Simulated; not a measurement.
CuRhO2 built on the 3R delafossite prototype, relaxed with r2SCAN, was run in a PAW code under altered settings. All numbers are computed, without spin polarisation but where a row says otherwise.

```xyz
4
Lattice="1.5428 0.8907 5.6743 -1.5428 0.8907 5.6743 0.0000 -1.7814 5.6743" Properties=species:S:1:pos:R:3 pbc="T T T"
Cu    0.0000    0.0000    0.0000
Rh    0.0000    0.0000    8.5115
O     0.0000    0.0000    1.8255
O     0.0000    0.0000   15.1974
```

The base run's other keys:
```yaml
kpoints:
  mp_grid: { grid: [6, 6, 6] }
hamiltonian:
  xc: r2scan
scf:
  occupations: { method: fixed }
  n_extra_bands: 5
```

It takes 10 iterations with 1209 plane waves at 500 eV and 32 k points, and leaves a mean stress of 0.00 GPa. The gap over this mesh is 1.072 eV. It ran on 4 threads of Arm Neoverse N1, on a shared host.

Outcomes, with energy and stress as changes against the base:
```tsv
setting	outcome	ΔF (meV/atom)	Δ mean stress (GPa)	gap on the mesh (eV)	iterations	wall time
scf.occupations: cold 0.05	converged	0.0	0.00	1.072	10	3.8 s
basis.xc_grid: 1	converged	-0.3	+0.02	1.073	10	3.2 s
hamiltonian.xc: lda (cutoff then 420 eV)	converged	–	-9.35	0.721	8	1.5 s
basis.ecutwfc: 750	converged	-3.5	-0.04	1.073	10	6.3 s
hamiltonian.dispersion: d3bj	converged, warned	-129	-1.81	1.072	10	3.8 s
kpoints.mp_grid.grid: [2, 2, 2]	converged	+26	+2.35	2.090	10	1.9 s
scf.n_extra_bands: 24	converged	0.0	0.00	1.072	9	4.7 s
kpoints.mp_grid.grid: [5, 5, 5]	converged	+0.2	-0.01	1.325	10	2.8 s
hamiltonian.xc: pbesol (cutoff then 420 eV)	converged	–	-3.27	0.713	8	1.6 s
basis.ecutwfc: 300	converged, warned	+324	-1.44	1.052	9	2.4 s
kpoints.mp_grid.shift: [0, 0, 0.5]	converged, warned	0.0	0.00	1.192	10	5.9 s
accuracy: high	converged	0.0	0.00	1.072	12	5.6 s
kpoints.mp_grid.shift: [0.5, 0.5, 0.5]	converged	0.0	0.00	1.025	10	3.5 s
kpoints.mp_grid.grid: [0, 4, 4]	refused	–	–	–	–	0.19 s
```
A dash marks a value that wasn't obtained or can't be compared. Stress is positive in compression. Its mean hides that meshes of lower symmetry stress the axes unequally. The base took 5.2 s.

- hamiltonian.xc: lda. The cutoff follows the functional, from 500 to 420 eV. The mean stress moves by -9.35 GPa and the gap on the mesh by -0.351 eV (to 0.721). It's another functional on the same cell, so totals aren't comparable.
- hamiltonian.dispersion: d3bj. The free energy moves by -129 meV an atom, the mean stress by -1.81 GPa and the gap on the mesh by 0.000 eV (to 1.072). A pairwise correction adds to energy, forces and stress after the SCF and leaves the bands alone. Warned: dispersion damping borrowed.
- kpoints.mp_grid.grid: [2, 2, 2]. The free energy moves by +26 meV an atom, the mean stress by +2.35 GPa and the gap on the mesh by +1.018 eV (to 2.090). The gap changes mostly because other points are sampled; a mesh that misses a band edge overestimates it. The mesh is too coarse.
- hamiltonian.xc: pbesol. The cutoff follows the functional, from 500 to 420 eV. The mean stress moves by -3.27 GPa and the gap on the mesh by -0.359 eV (to 0.713). It's another functional on the same cell, so totals aren't comparable.
- basis.ecutwfc: 300. 587 plane waves in place of 1209. The free energy moves by +324 meV an atom, the mean stress by -1.44 GPa and the gap on the mesh by -0.020 eV (to 1.052). The basis is too small: these are errors of the cutoff. Warned: cutoff below recommended.
- kpoints.mp_grid.shift: [0, 0, 0.5]. The free energy moves by 0.0 meV an atom, the mean stress by 0.00 GPa and the gap on the mesh by +0.120 eV (to 1.192). The mesh breaks the crystal's symmetry, so the stress, and any force that symmetry no longer fixes, lose it too. The gap changes mostly because other points are sampled; a mesh that misses a band edge overestimates it. Warned: symmetry narrowed by mesh.
- kpoints.mp_grid.grid: [0, 4, 4]. It is rejected at once. Error: invalid value for `kpoints.mp_grid.grid`: each dimension must be in 1..=255

Within 1 meV an atom, 0.1 GPa and 0.005 eV of the base stay: scf.occupations: cold 0.05; basis.xc_grid: 1; scf.n_extra_bands: 24; accuracy: high.

The runs are scalar-relativistic, without spin-orbit coupling.
